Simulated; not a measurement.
An input:

```yaml
crystal:
  lattice:
    - [-1.9276154318, 1.5815069257, 1.4104757282]
    - [1.5815069257, -1.9276154318, 1.4104757282]
    - [3.5077969532, 3.5077969532, -2.044374091]
  atoms:
    - { symbol: Ti, position: [0.9585079447, 0.0414920553, 1.0] }
    - { symbol: Ti, position: [0.7914920553, 0.2085079447, 0.5] }
hamiltonian:
  xc: lda
  pseudopotentials:
    kind: paw
    paw:
      Ti: "pseudopotentials/Ti.paw"
basis:
  ecutwfc: 420
  fft_grid_basis: typed
kpoints:
  mp_grid: { grid: [16, 16, 8], shift: [0, 0, 0] }
magnetization:
  spin_polarized: false
scf:
  occupations: { method: fermi_dirac, width: 0.1 }
  lower_state_search: "off"
output:
  stress: true
  write_density: true
  write_potential: true
  elf: true
  volumetric_format: npy
```

Terminal output

```
Warning: the record states the generating functional pbe (its physics header spells it `PBE`), which answers neither for hamiltonian.xc's functional nor for the lda family's — results may be inconsistent (PPs are generated against a specific XC)
Engine: dft, aarch64-unknown-linux-gnu
Pseudopotentials: kind: paw
Pseudopotential: Ti, paw, valence charge 12, recommended cutoff 420 eV (normal) 
Functional definition: SPW92
  exchange = slater_x
  correlation = pw_c
Crystal: 2 atoms, lattice volume = 32.241 Å³
Basis set: ecut = 420 eV, 615 PW (Γ)
Bands: 16, of which v1, the nominal top of the filled ones, is band 12 counted from 1 (11 counted from 0)
Symmetry: 4 space group operations
Space group: C2/c (ITA 15), of the structure as read, at distance tolerance 3.2e-5 Å
k-points: 554 of 2048
Non-local potential: Ti, projectors of the file, l = 0: 3, l = 1: 2, l = 2: 3, l = 3: 1
PAW form: soft (Blöchl's): semilocal exchange-correlation on the pseudo side does not see the compensation charge
PAW frozen core: Ti, regenerated for the run's functional, and the local potential with it (the file was generated under x = pbe(κ = 0.804, μ = 0.2195149727645171), c = pbe(β = 0.06672455060314922))
PAW one-centre angular grid: Ti, 590 points (default); XC on 64 Gauss nodes
Initial density: superposition of atomic densities (neutral atoms: chi_scale 0, normalization atom), corrected by the library's trained network
Initial wavefunctions: pseudopotential atomic-orbital guess
Functional: x = slater, c = lda
SCF iter   1: F=—  HF=-4900.639556 eV  |F-HF|=—  |Δ(HF+E_count)|=         —  Δρ=6.39e-3  dr2=5.61e-3  ethr=1.77e-3  ⟨swp⟩=4.4  Hψ=83347  notcnv=0  defer=9
automatic band count: the SCF goes on with 20 bands, as 16 were too few: the levels above may hold too much charge
SCF iter   2: F=—  HF=-4900.637963 eV  |F-HF|=—  |Δ(HF+E_count)|=   1.59e-3  Δρ=3.25e-3  dr2=1.40e-3  ethr=2.34e-5  ⟨swp⟩=1.0  Hψ=15512  notcnv=0  defer=9
SCF iter   3: F=—  HF=-4900.637814 eV  |F-HF|=—  |Δ(HF+E_count)|=   1.48e-4  Δρ=2.91e-4  dr2=1.04e-5  ethr=5.84e-6  ⟨swp⟩=2.6  Hψ=16051  notcnv=0  defer=9
SCF iter   4: F=—  HF=-4900.637817 eV  |F-HF|=—  |Δ(HF+E_count)|=   2.80e-6  Δρ=2.04e-5  dr2=7.79e-8  ethr=4.35e-8  ⟨swp⟩=1.6  Hψ=14145  notcnv=0  defer=9
iter 5 did not close the SCF: its close was put off for the readings that it lacked (scf_convergence_deferred on its scf_iter line)
SCF iter   5: F=-4900.637817 eV  HF=-4900.637817 eV  |F-HF|=5.16e-9  |Δ(HF+E_count)|=   3.10e-8  Δρ=5.48e-6  dr2=7.34e-9  ethr=3.24e-10  ⟨swp⟩=2.7  Hψ=17982  notcnv=0  defer=9
SCF iter   6: F=-4900.637817 eV  HF=-4900.637817 eV  |F-HF|=7.91e-11  |Δ(HF+E_count)|=   2.06e-9  Δρ=6.15e-7  dr2=7.68e-11  ethr=3.06e-11  ⟨swp⟩=4.2  Hψ=50635  notcnv=0
SCF 1 converged in 6 iterations: F = -4900.637817 eV  dr2 = 7.68e-11
SCF converged after 6 iterations
Free energy (F): -4900.637817 eV
Harris-Foulkes:  -4900.637817 eV  (|F-HF|=7.91e-11)
Internal energy: -4900.564734 eV  (E = F + TS)
E sigma→0 (E₀):  -4900.601276 eV
Entropy (-TS):   -0.073083 eV (-36.541 meV/atom)
Fermi energy:    14.246712 eV
--- Per-component energies (eV) ---
  E_band       = -286.052542
  E_kinetic    = 548.285573
  E_local      = -1551.535658  (includes V_loc(G=0)·N_el)
  E_nonlocal   = 24.512715
  E_hartree    = 640.773272
  E_xc         = -194.317842
  E_vxc        = -244.584481  (∫ρ·V_xc dr)
  E_paw        = -1998.554145  (= ΣΔE_a)
  E_vpaw       = -344.277748  (= ΣTr[D̂ρ^β])
  E_aug_tail   = 0.000205  (compensation charges beyond the density's cutoff)
  E_ewald      = -2370.380756
  E_core_change = 0.651901  (= ΣΔE_core)
  E_smearing   = -0.073083  (= −TS)
  E_closure    = 0.000000  (closes the sum)
  Σ components = -4900.637817   (vs F -4900.637817, Δ=0.00e0)
--- Stress (GPa, compression-positive) ---
       -0.016897      -0.005121      -0.009348
       -0.005121      -0.016897      -0.009348
       -0.009348      -0.009348       0.019549
  P = ⅓ Tr σ = -0.0047 GPa (-0.047 kbar)
--- Band table (eV; the first three rows and the last of 554) ---
  k-point 0: bands = ["-41.8474", "-41.6524", "-18.8548", "-18.0355", "-18.0341", "-17.9263", "-17.9053", "-17.9050", "8.0054", "11.4133", "15.0520", "15.0639", "15.2041", "15.3612", "15.6118", "15.6179", "15.9960", "16.0052", "17.7091", "17.7141"]
  k-point 1: bands = ["-41.8401", "-41.6600", "-18.8211", "-18.0306", "-18.0292", "-17.9634", "-17.9103", "-17.9099", "8.1471", "11.3701", "14.9836", "14.9948", "15.1003", "15.1243", "15.5317", "15.5377", "16.1596", "16.1690", "17.7198", "17.7237"]
  k-point 2: bands = ["-41.8192", "-41.6814", "-18.7243", "-18.0682", "-18.0166", "-18.0153", "-17.9245", "-17.9240", "8.5575", "11.1694", "14.5992", "14.8875", "14.8973", "14.9064", "15.3383", "15.3442", "16.5257", "16.5348", "17.7046", "17.7059"]
  k-point 553: bands = ["-41.6475", "-41.6475", "-18.7376", "-18.7376", "-18.1396", "-18.1396", "-18.1100", "-18.1100", "11.5320", "11.5320", "13.3564", "13.3564", "15.8770", "15.8770", "16.1273", "16.1273", "18.0911", "18.0911", "18.4618", "18.4618"]
```

The run behind this (2 atoms in its input) took 13 s (wall time) on 2 threads (processor not recorded). The program was a development build.
